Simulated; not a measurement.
All numbers below come from DFT PBE, scalar-relativistic, plane waves, PAW. Cutoff 420 eV, Γ-centred meshes of about 0.25 Å⁻¹ or finer for metals and 0.3 Å⁻¹ for insulators (2π included), Gaussian smearing. No spin polarisation.

All energies are static (0 K, no zero-point motion).

Two relaxed structures of Sn₃As₂:

A.

```
CELL_PARAMETERS angstrom
2.09155 1.20756 8.74370
-2.09155 1.20756 8.74370
0.00000 -2.41511 8.74370
ATOMIC_POSITIONS crystal
Sn 0.79005 0.79005 0.79005
Sn 0.00000 0.00000 0.00000
Sn 0.20995 0.20995 0.20995
As 0.59918 0.59918 0.59918
As 0.40082 0.40082 0.40082
```

B.

```
CELL_PARAMETERS angstrom
4.13937 0.00000 0.00000
-2.06969 3.58480 0.00000
0.00000 0.00000 19.73978
ATOMIC_POSITIONS crystal
Sn 0.33333 0.66667 0.83310
Sn 0.66667 0.33333 0.33310
Sn 0.66667 0.33333 0.16690
Sn 0.33333 0.66667 0.66690
Sn 0.00000 0.00000 0.00000
Sn 0.00000 0.00000 0.50000
As 0.66667 0.33333 0.90817
As 0.33333 0.66667 0.40817
As 0.66667 0.33333 0.59183
As 0.33333 0.66667 0.09183
```

Question: Which would you expect to be lower, and how large is the difference?

Answer: A is lower, by 67 meV/atom. A has the anti-tetradymite type, space group R-3m (No. 166), 26.5 Å³/atom and no gap on its mesh; B has space group P6_3/mmc (No. 194), 29.3 Å³/atom and no gap. The denser one is the lower, and pressure would at first widen the difference. In A, Sn on a site of symmetry 3m has 3 As at 2.83 Å and 3 Sn at 3.32 Å; around Sn on a site of symmetry -3m lie 6 As at 2.99 Å; As is surrounded by 6 Sn at 2.83–2.99 Å. In B, Sn on a site of symmetry 3m is surrounded by 3 As at 2.81 Å and 1 Sn at 3.28 Å; Sn on a site of symmetry -3m has 6 As at 3.00 Å; As is surrounded by 3 Sn at 2.81 Å and 3 Sn at 3.00 Å. Both come from trial cells of a structure search.

With atoms moved at random, B (by 52 meV/atom) fell into a lower structure and A came back.

Of two of the runs behind this (PBE cell relaxation; inputs of 5 to 10 atoms), the shorter took 2.4 min of wall time and the longer 2.7 min, on one thread of Intel Xeon 6975P-C (Granite Rapids). Launch command: `dft run input.yaml --threads 1 --pin off --max-ram 2560MiB --backend cpu --events-out ev --progress --plain --runs-dir out`. The hosts were shared with other jobs. The program was a development build.
